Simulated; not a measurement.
# CdGa2Se4: reading a single point

```
Cd Ga Se
1.0
     0.00000    5.73023    0.00000
     5.73023    0.00000    0.00000
     2.86512    2.86512   -5.55342
Cd Ga Se
1 2 4
Direct
  0.00000 0.00000 0.00000
  0.75000 0.25000 0.50000
  0.50000 0.50000 0.00000
  0.39500 0.40500 0.73000
  0.59500 0.12500 0.27000
  0.87500 0.86500 0.73000
  0.13500 0.60500 0.27000
```

Level: r2SCAN, no spin polarisation; 500 eV; 5×5×5 Γ-centred mesh; gaussian occupations (width 0.0202 eV); the program, fixed geometry.

Q: What does the stress say?

A: The pressure is 0.3 GPa (compression positive), so with the atoms held at these fractions the cell is close to zero pressure.

Q: Which atom feels the largest force, and which way?

A: The largest is on Se4 (and as large on other atoms): 0.26 eV/Å, components (0.13, 0.14, 0.18). It makes 81° with the line to a nearest neighbour, Ga3 at 2.42 Å.

Q: Metal or insulator? Give the gap.

A: The gap is 1.93 eV, direct at the points sampled.

Q: Which orbitals make up the band edges?

A: Within 0.7 eV of the edges, the states project mainly on Se p (92 %) below the gap and on Se p (34 %), Ga s (30 %) and Cd s (17 %) above it.

Origin: a known structure type with other elements, at an estimated volume, so it need not be a known compound.

The run behind this (7 atoms in its input) needed 2.3 min (wall time) on one thread (processor not recorded). The program was a development build.
